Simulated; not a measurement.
All numbers below come from an electronic-structure code, DFT PBE, scalar-relativistic, plane waves, PAW. All cells share a 420 eV cutoff and Γ-centred k meshes spaced about 0.3 Å⁻¹ or finer (0.25 for metals, 2π included). No spin polarisation.

Temperature and zero-point effects are left out.

Two relaxed structures of Sn2HgBN3:

1.

```
CELL_PARAMETERS angstrom
5.39281 0.00000 0.00000
-2.69640 4.67031 0.00000
0.00000 0.00000 7.91356
ATOMIC_POSITIONS crystal
Sn 0.33333 0.66667 0.47608
Sn 0.66667 0.33333 0.47608
B 0.00000 0.00000 0.38833
Hg 0.00000 0.00000 0.91546
N 0.27174 0.00000 0.38491
N 0.00000 0.27174 0.38491
N 0.72826 0.72826 0.38491
```

2.

```
CELL_PARAMETERS angstrom
3.32412 0.00000 0.00000
0.00000 3.32712 4.60579
0.00000 -3.32712 4.60579
ATOMIC_POSITIONS crystal
Sn 0.50000 0.92397 0.43444
Sn 0.50000 0.43444 0.92397
B 0.00000 0.93301 0.93301
Hg 0.00000 0.40015 0.40015
N 0.00000 0.77148 0.77148
N 0.00000 0.20800 0.82894
N 0.00000 0.82894 0.20800
```

Question: Which form is favoured at zero pressure, and by what margin per atom?

Answer: Cell 1 is lower, by 53 meV/atom. Cell 1 has space group P31m (No. 157), 28.5 Å³/atom and no gap on its mesh; cell 2 has space group Amm2 (No. 38), 14.6 Å³/atom and no gap. The shortest distance is 1.47 Å (B–N) in cell 1 and 1.49 Å (B–N) in cell 2. Even the lower one lies +0.21 eV/atom against the reference forms of the elements (uncorrected), so neither is stable at this level. In cell 1, Sn has 3 N at 2.11 Å, 3 Sn at 3.11 Å, 3 B at 3.19 Å, 3 N at 3.52 Å, 3 N at 4.50 Å and 3 Hg at 4.67 Å; around B lie 3 N at 1.47 Å, 6 Sn at 3.19 Å, 1 Hg at 3.74 Å, 3 N at 3.93 Å and 1 Hg at 4.17 Å; Hg is surrounded by 1 B at 3.74 Å, 3 N at 3.99 Å, 1 B at 4.17 Å, 3 N at 4.45 Å and 6 Sn at 4.67 Å (long contacts); around N lie 1 B at 1.47 Å, 2 Sn at 2.11 Å, 2 N at 2.54 Å, 4 N at 3.44 Å, 2 Sn at 3.52 Å, 1 B at 3.93 Å, 1 Hg at 3.99 Å and 1 Hg at 4.45 Å. In cell 2, Sn has 2 N at 2.27 Å and 2 N at 2.48 Å; B is surrounded by 3 N at 1.49 Å; around Hg lie 2 N at 2.34 Å; around N on a site of symmetry mm2 lie 1 B at 1.49 Å and 4 Sn at 2.48 Å; 1 more site not described. Both come from trial cells of a structure search, whose lowest cell (C2, 24.4 Å³/atom) lies 291 meV/atom below the lower of the two.

No dispersion correction is applied, so the spacing and binding between layers, chains or molecules are poorly described (P31m), and this can change margins and order among such cells. These runs have no spin–orbit coupling, which can matter for Hg. With atoms moved at random, cell 1 (by 291 meV/atom) fell into a lower structure. Cell 2 had no clear such test and can be a saddle point. Some types were kept out of the candidates beforehand, so the set may lack a known form.

Cost: one of the runs behind this, the PBE phonon run, took 8.5 min of wall time on 3 threads of Arm Neoverse V1, with a peak memory of 1.9 GiB. Launch command: `dft run input.yaml --threads 3 --pin off --max-ram 7680MiB --backend cpu --events-out ev --progress --plain --runs-dir out`. The host was shared, and the program was a development build.
